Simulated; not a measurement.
## KAgF2, before and after

Recipe of this trial structure of KAgF2: K between sheets of the AgF2 type, stage 1 (P1, No. 1) (sites filled 1 of 1). A sheet's type names the database crystal that the layer was cut from. Its size is a rough estimate.

start.cif

```cif
data_structure
_symmetry_space_group_name_H-M 'P 1'
_symmetry_Int_Tables_number 1
_cell_length_a 3.0479
_cell_length_b 3.0479
_cell_length_c 7.4450
_cell_angle_alpha 78.191
_cell_angle_beta 78.191
_cell_angle_gamma 60.022
_cell_volume 58.21
loop_
_atom_site_label
_atom_site_type_symbol
_atom_site_fract_x
_atom_site_fract_y
_atom_site_fract_z
_atom_site_occupancy
K1 K 0.59571 0.61218 0.22135 1
Ag1 Ag 0.10024 0.09149 0.71241 1
F1 F 0.19456 0.21102 0.42482 1
F2 F 0.98070 0.99717 0.00000 1
```

All numbers below come from DFT PBE, scalar-relativistic, plane waves, PAW. Cutoff 420 eV, Gaussian smearing, Γ-centred meshes. Cell and atoms relax first on a coarse mesh and then on a converged one. In between, the cell is made exact in the group found at 0.06 Å. The steps can't lower the symmetry of their start. No spin polarisation.

end.cif

```cif
data_structure
_symmetry_space_group_name_H-M 'P 1'
_symmetry_Int_Tables_number 1
_cell_length_a 7.2530
_cell_length_b 7.2530
_cell_length_c 7.2530
_cell_angle_alpha 31.517
_cell_angle_beta 31.517
_cell_angle_gamma 31.517
_cell_volume 92.57
loop_
_atom_site_label
_atom_site_type_symbol
_atom_site_fract_x
_atom_site_fract_y
_atom_site_fract_z
_atom_site_occupancy
K1 K 0.50000 0.50000 0.50000 1
Ag1 Ag 0.00000 0.00000 0.00000 1
F1 F 0.90055 0.90055 0.90055 1
F2 F 0.09945 0.09945 0.09945 1
```

The symmetry goes from P1 (No. 1) to R-3m (No. 166). The volume per atom grows by 59.0 %, from 14.6 to 23.1 Å³. The shortest distance goes from 2.08 Å (Ag–F) to 2.05 Å (Ag–F). The energy falls by about 0.33 eV/atom (the start's value is from the coarse mesh). The end is written in a standard setting, so origin, axes and order of atoms can differ from the start's.

- Volume per atom: 23.14 Å³
- Density: 3.32 g/cm³
- Energy over the elements: −1.858 eV/atom
- Gap on the 6×6×6 mesh of the 4-atom cell: 2.62 eV

Formation energies are uncorrected and refer to the elements' standard structures at the same level (F₂ as a molecule). It lies below the elements, which doesn't yet make it stable against other compounds or structures.

The last run used Gaussian smearing of 0.02 eV. Kohn–Sham gaps at this level usually fall short of measured ones. Symmetry constrained the relaxation, so the result can be a saddle point. In all, the 3 runs took 4.3 min on 1 thread of Intel(R) Xeon(R) Processor @ 2.70GHz (shared host).
